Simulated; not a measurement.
Input

```yaml
crystal:
  lattice:
    - [2.7596046039, 0.0, 0.0]
    - [-1.379802302, 2.3898876914, 0.0]
    - [0.0, 0.0, 4.4819295629]
  atoms:
    - { symbol: Ag, position: [0.3333333333, 0.6666666667, 0.25] }
    - { symbol: Ag, position: [0.6666666667, 0.3333333333, 0.75] }
hamiltonian:
  xc: lda
  pseudopotentials:
    kind: paw
    paw:
      Ag: "pseudopotentials/Ag.paw"
basis:
  ecutwfc: 420
  fft_grid_basis: typed
kpoints:
  mp_grid: { grid: [14, 14, 8], shift: [0, 0, 0] }
magnetization:
  spin_polarized: false
scf:
  occupations: { method: fermi_dirac, width: 0.1 }
  lower_state_search: "off"
output:
  stress: true
```

and its output:

```
Warning: the record states the generating functional pbe (its physics header spells it `PBE`), which answers neither for hamiltonian.xc's functional nor for the lda family's — results may be inconsistent (PPs are generated against a specific XC)
Engine: dft, x86_64-unknown-linux-gnu
Pseudopotentials: kind: paw
Pseudopotential: Ag, paw, valence charge 19, recommended cutoff 420 eV (normal) 
Functional definition: SPW92
  exchange = slater_x
  correlation = pw_c
Crystal: 2 atoms, lattice volume = 29.559 Å³
Basis set: ecut = 420 eV, 573 PW (Γ)
Bands: 23, of which v1, the nominal top of the filled ones, is band 19 counted from 1 (18 counted from 0)
Symmetry: 24 space group operations
Space group: P63/mmc (ITA 194), of the structure as read, at distance tolerance 3.1e-5 Å
k-points: 120 of 1568
Non-local potential: Ag, projectors of the file, l = 0: 3, l = 1: 2, l = 2: 2, l = 3: 1
PAW form: soft (Blöchl's): semilocal exchange-correlation on the pseudo side does not see the compensation charge
PAW frozen core: Ag, regenerated for the run's functional, and the local potential with it (the file was generated under x = pbe(κ = 0.804, μ = 0.2195149727645171), c = pbe(β = 0.06672455060314922))
PAW one-centre angular grid: Ag, 590 points (default); XC on 64 Gauss nodes
Initial density: superposition of atomic densities (neutral atoms: chi_scale 0, normalization atom), corrected by the library's trained network
Initial wavefunctions: pseudopotential atomic-orbital guess
Functional: x = slater, c = lda
SCF iter   1: F=—  HF=-14916.207322 eV  |F-HF|=—  |Δ(HF+E_count)|=         —  Δρ=1.45e-2  dr2=4.97e-2  ethr=1.77e-3  ⟨swp⟩=4.4  Hψ=10094  notcnv=0
SCF iter   2: F=—  HF=-14916.193218 eV  |F-HF|=—  |Δ(HF+E_count)|=   1.41e-2  Δρ=4.76e-3  dr2=3.83e-3  ethr=1.31e-4  ⟨swp⟩=2.5  Hψ=5151  notcnv=0
SCF iter   3: F=—  HF=-14916.192028 eV  |F-HF|=—  |Δ(HF+E_count)|=   1.19e-3  Δρ=1.76e-3  dr2=2.69e-4  ethr=1.01e-5  ⟨swp⟩=2.1  Hψ=3511  notcnv=0
SCF iter   4: F=—  HF=-14916.191981 eV  |F-HF|=—  |Δ(HF+E_count)|=   4.63e-5  Δρ=1.45e-4  dr2=3.09e-6  ethr=7.08e-7  ⟨swp⟩=2.2  Hψ=4408  notcnv=0
SCF iter   5: F=—  HF=-14916.191991 eV  |F-HF|=—  |Δ(HF+E_count)|=   9.50e-6  Δρ=2.06e-5  dr2=1.16e-7  ethr=8.13e-9  ⟨swp⟩=2.3  Hψ=4594  notcnv=0
SCF iter   6: F=-14916.191991 eV  HF=-14916.191991 eV  |F-HF|=2.56e-9  |Δ(HF+E_count)|=   1.96e-8  Δρ=4.56e-6  dr2=5.00e-9  ethr=2.63e-10  ⟨swp⟩=3.7  Hψ=8101  notcnv=0
SCF 1 converged in 6 iterations: F = -14916.191991 eV  dr2 = 5.00e-9
SCF converged after 6 iterations
Free energy (F): -14916.191991 eV
Harris-Foulkes:  -14916.191991 eV  (|F-HF|=2.56e-9)
Internal energy: -14916.170378 eV  (E = F + TS)
E sigma→0 (E₀):  -14916.181184 eV
Entropy (-TS):   -0.021613 eV (-10.806 meV/atom)
Fermi energy:    20.410381 eV
--- Per-component energies (eV) ---
  E_band       = -364.082351
  E_kinetic    = 1060.158903
  E_local      = -3945.414872  (includes V_loc(G=0)·N_el)
  E_nonlocal   = 171.934068
  E_hartree    = 1823.843479
  E_xc         = -370.456530
  E_vxc        = -473.266036  (∫ρ·V_xc dr)
  E_paw        = -7539.930681  (= ΣΔE_a)
  E_vpaw       = -825.185714  (= ΣTr[D̂ρ^β])
  E_aug_tail   = 0.000488  (compensation charges beyond the density's cutoff)
  E_ewald      = -6117.754847
  E_core_change = 1.449615  (= ΣΔE_core)
  E_smearing   = -0.021613  (= −TS)
  E_closure    = -0.000000  (closes the sum)
  Σ components = -14916.191991   (vs F -14916.191991, Δ=0.00e0)
--- Stress (GPa, compression-positive) ---
       13.803240       0.000000       0.000000
        0.000000      13.803240       0.000000
        0.000000       0.000000      15.360063
  P = ⅓ Tr σ = 14.3222 GPa (143.222 kbar)
```

The run behind this (2 atoms in its input) needed 0.81 s of wall time on 2 threads (processor not recorded). The program was a development build.
